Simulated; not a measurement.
**LaNi2P2 (ThCr2Si2 type): a single-point run**

Wanted: a converged single-point run for LaNi2P2 (ThCr2Si2 type), and a check of what comes out. The structure is shown as the input types it.

Method: DFT r2SCAN, scalar-relativistic, plane waves, PAW.

## 1. The structure to begin with

The structure is tetragonal, space group I4/mmm (No. 139). Conventional cell: a = 3.989 Å, b = 3.989 Å, c = 9.722 Å, α = 90.00°, β = 90.00°, γ = 90.00°. La (site symmetry 4/mmm) is surrounded by 10 P at 3.11 to 3.55 Å and 8 Ni at 3.14 Å. Around Ni (site symmetry -4m2) lie 4 P at 2.29 Å. P (site symmetry 4mm) is surrounded by 4 Ni at 2.29 Å and 1 P at 2.62 Å and 4 La at 3.11 Å.

Coordinates:

```
CELL_PARAMETERS angstrom
-1.99462 1.99462 4.86116
1.99462 -1.99462 4.86116
1.99462 1.99462 -4.86116
ATOMIC_POSITIONS crystal
La 0.00000 0.00000 0.00000
Ni 0.75000 0.25000 0.50000
Ni 0.25000 0.75000 0.50000
P 0.36517 0.36517 0.00000
P 0.63483 0.63483 0.00000
```

## 2. The run

File input.yaml:

```yaml
crystal:
  lattice:
    - [-1.9946209793, 1.9946209793, 4.8611636917]
    - [1.9946209793, -1.9946209793, 4.8611636917]
    - [1.9946209793, 1.9946209793, -4.8611636917]
  atoms:
    - { symbol: La, position: [0.0, 0.0, 0.0] }
    - { symbol: Ni, position: [0.75, 0.25, 0.5], spin: 0.8 }
    - { symbol: Ni, position: [0.25, 0.75, 0.5], spin: 0.8 }
    - { symbol: P, position: [0.365171567, 0.365171567, 0.0] }
    - { symbol: P, position: [0.634828433, 0.634828433, 0.0] }
basis:
  ecutwfc: 500
  ecutrho_ratio: 4
kpoints:
  mp_grid: { grid: [10, 10, 10] }
hamiltonian:
  xc: r2scan
scf:
  occupations: { method: gaussian, width: 0.05 }
  max_iter: 100
output:
  forces: true
  stress: true
magnetization:
  spin_polarized: true
  initial_magnetization: 15
```

Launch:

```bash
dft run input.yaml --threads 4 --pin off --max-ram 8192MiB --backend cpu --events-out ev --progress --plain --runs-dir out
```

**Question.** How will this run end, and is anything wrong with its input?

This run ends as converged, with warnings (given moment on shells, seeded moment not kept, stability check not made). Its log warns: «where an SCF of this run starts from atoms to list the orders of its open shells, La (site 0, from 0) starts with 0.13 μB on its 4f shell and 0.87 μB on its 5d shell ...»

The suspect setting: magnetization.initial_magnetization is 15. The risk: unrealistic starting moment. The run ends with a total moment of 0.00 μB. It still converged here, which does not make the setting sound.

Run again and compare: delete magnetization.initial_magnetization (the default then holds).

Of two timed runs behind this (inputs of 5 atoms), the shorter needed 43 s of wall time and the longer 88 s, on 4 threads of Arm Neoverse V2. The hosts were shared with other jobs. The program was a development build.
